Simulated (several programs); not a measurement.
LaN (honeycomb monolayer) from semi-empirical methods to plane-wave DFT

A free-standing honeycomb monolayer of LaN, relaxed with r2SCAN in the unnamed code, was computed with several methods. The sheet's in-plane cell has a = 4.039 Å, b = 4.039 Å (γ = 120.0°), and its outermost atoms lie 0.01 Å apart along the normal. Around La lie 3 N at 2.33 Å; around N lie 3 La at 2.33 Å. No spin polarisation and no zero-point or thermal motion; the cell was built from a prototype and may be hypothetical.

```
CELL_PARAMETERS angstrom
4.03950 0.00000 0.00000
-2.01975 3.49831 0.00000
0.00000 0.00000 24.60000
ATOMIC_POSITIONS crystal
La 0.33333 0.66667 0.33322
N 0.66667 0.33333 0.33344
```
Periodic in the plane only; c spans the vacuum.

Gaps and times are for a single point on this cell. Times are rough, from shared hosts (AMD EPYC 7R13 Processor; Arm Neoverse V1; NVIDIA H100 80GB HBM3), and each method has its own mesh and cell size. PM6 (MOPAC), PM7 (MOPAC), GFN1-xTB (tblite), GFN2-xTB (tblite) treat a cluster of cells at its zone centre, which samples few k points: where these miss a band edge, the gap comes out too large for that reason alone. Gaps from k meshes are read at a limited set of points (mesh, symmetry points, PBE's band edges), so each method's own least gap may be somewhat smaller. xTB and the PM methods were fitted mostly to molecules, and can miss a solid's gap by electronvolts. Times of the plane-wave ladder aren't listed, since it ran on unlike processors and cards. d marks a direct gap, i an indirect one (no mark: not told apart), a dash a value that wasn't computed or didn't pass its checks.

```csv
method,kind,gap (eV),atoms computed,processor time
PM7 (MOPAC),semi-empirical,7.09,cluster,–
GFN1-xTB (tblite),tight binding,0,cluster,–
GFN2-xTB (tblite),tight binding,0,cluster,–
PM6 (MOPAC),semi-empirical,6.79,cluster,–
light PBE (260 eV and a coarse mesh),light plane-wave,overlap 0.18,2,2.9 s
PBE+SOC,semilocal,overlap 0.28,2,–
LDA,semilocal,overlap 0.20,2,–
PBE,semilocal,overlap 0.19,2,–
HSE06,hybrid,0.47 i,2,–
PBE0,hybrid,1.17 i,2,–
HSE06+SOC,hybrid,0.31 i,2,–
r2SCAN,semilocal,overlap 0.02,2,–
```

Against HSE06 (0.47 eV) and with closed or daggered gaps left aside, the nearest gap at the points sampled is that of HSE06+SOC (-0.16 eV) and the farthest that of PM7 (MOPAC) (+6.62 eV). HSE06 is only a yardstick of convenience, and nearness to it can be luck.

Runs without a result: PBE/single zeta (GPAW) (single point).

With PBE and r2SCAN the bands overlap or touch, or nearly. Semilocal functionals can close a real gap, so this doesn't show a metal; small gaps of other methods may in turn close between the points read or with spin-orbit coupling, and the solid may be a semimetal.

Only the rows marked +SOC include spin-orbit coupling.
